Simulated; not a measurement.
**Ag started in the widest void in rocksalt MgSe, 65 atoms, charge 0**

All numbers come from an electronic-structure code (PAW, plane waves, no spin–orbit coupling) at the single k point (¼, ¼, ¼) without its symmetry partners. The atoms were relaxed with PBEsol in a fixed cell; other functionals are single points on those atoms unless said otherwise. The valence top and gap of the host come from its small cell on a dense mesh, with the band extrema sought between the mesh points, lined up by the mean potential, PBEsol gap 1.78 eV, r²SCAN gap 2.50 eV.

Relaxed structure:

```
CELL_PARAMETERS angstrom
10.89949 0.00000 0.00000
0.00000 10.89949 0.00000
0.00000 0.00000 10.89949
ATOMIC_POSITIONS crystal
Se 0.24983 0.99945 0.99993
Se 0.24989 0.99664 0.50021
Se 0.24986 0.49976 0.99709
Se 0.24119 0.50923 0.50950
Se 0.74945 0.00013 0.00062
Se 0.74999 0.99974 0.50013
Se 0.74996 0.49963 0.00023
Se 0.75323 0.49989 0.50036
Se 0.99953 0.24977 0.99992
Se 0.99685 0.24980 0.50020
Se 0.00021 0.74939 0.00057
Se 0.99986 0.74991 0.50003
Se 0.49976 0.24984 0.99728
Se 0.50961 0.24083 0.51027
Se 0.49967 0.74992 0.00022
Se 0.49999 0.75303 0.50036
Se 0.99953 0.99947 0.25022
Se 0.00022 0.00011 0.74985
Se 0.99676 0.49977 0.25023
Se 0.99987 0.49959 0.75034
Se 0.49977 0.99676 0.25034
Se 0.49968 0.99971 0.75042
Se 0.50925 0.50965 0.24141
Se 0.49999 0.49987 0.75355
Se 0.23944 0.23992 0.24016
Se 0.24968 0.24952 0.75323
Se 0.24963 0.75279 0.24996
Se 0.24962 0.74965 0.75012
Se 0.75280 0.24960 0.25008
Se 0.74982 0.24951 0.75021
Se 0.74978 0.74971 0.24999
Se 0.74938 0.74928 0.74975
Mg 0.99936 0.99936 0.99979
Mg 0.99747 0.99741 0.50019
Mg 0.99746 0.49974 0.99786
Mg 0.99813 0.50065 0.50109
Mg 0.49981 0.99740 0.99788
Mg 0.50075 0.99790 0.50116
Mg 0.50072 0.50066 0.99843
Mg 0.51662 0.51638 0.51692
Mg 0.24900 0.24893 0.99781
Mg 0.23299 0.23274 0.51705
Mg 0.24982 0.75196 0.99763
Mg 0.24936 0.75188 0.50070
Mg 0.75205 0.24976 0.99766
Mg 0.75214 0.24926 0.50079
Mg 0.75011 0.75008 0.99964
Mg 0.75224 0.75214 0.50009
Mg 0.24898 0.99744 0.24940
Mg 0.24983 0.99715 0.75244
Mg 0.23300 0.51648 0.23332
Mg 0.24936 0.50026 0.75226
Mg 0.75206 0.99719 0.25025
Mg 0.75013 0.99917 0.75056
Mg 0.75197 0.50032 0.24974
Mg 0.75225 0.49961 0.75262
Mg 0.99728 0.24898 0.24943
Mg 0.99728 0.24973 0.75244
Mg 0.99728 0.75198 0.25018
Mg 0.99925 0.75004 0.75047
Mg 0.51679 0.23272 0.23328
Mg 0.50039 0.24926 0.75264
Mg 0.50036 0.75209 0.24976
Mg 0.49973 0.75212 0.75261
Ag 0.37458 0.37369 0.37453
```

Chemical potentials μ are those of reference phases of the elements at zero temperature by the same functional (the usual solids, diamond for C, grey Sn, and the molecules H2, N2, O2, F2, Cl2, Br2 and S8).

```csv
functional,E(defect) − E(host) − Σ nμ + q·E_VBM (eV),monopole (eV),alignment (eV),formation energy at E_F = VBM (eV),moment (μB),"wall time, shared host"
PBEsol,3.19,0.00,0.00,3.19,0.9,13 s on NVIDIA GB300 (relaxation)
r²SCAN,4.06,0.00,0.00,4.06,1.0,14 s on NVIDIA GB300
```

r²SCAN one-electron levels near the gap (the ten most localised at most), from the host's valence top:

| level (eV) | spin | filling | atoms sharing it | element of the atom with most weight |
| --- | --- | --- | --- | --- |
| -0.10 | up | 1.00 | 37.4 | spread |
| -0.10 | down | 1.00 | 37.4 | spread |
| -0.10 | up | 1.00 | 37.5 | spread |
| -0.09 | down | 1.00 | 37.2 | spread |

The charge may sit partly in a band of the host, at the cell's one k point and not at the band edge; then the formation energy is too high and the charge correction doesn't apply as it stands.

All elements are taken at their own reference at once; growth conditions shift these energies, within the limits that competing phases set.

One k point and a cell of this size can leave errors of several tenths of an eV in such numbers.
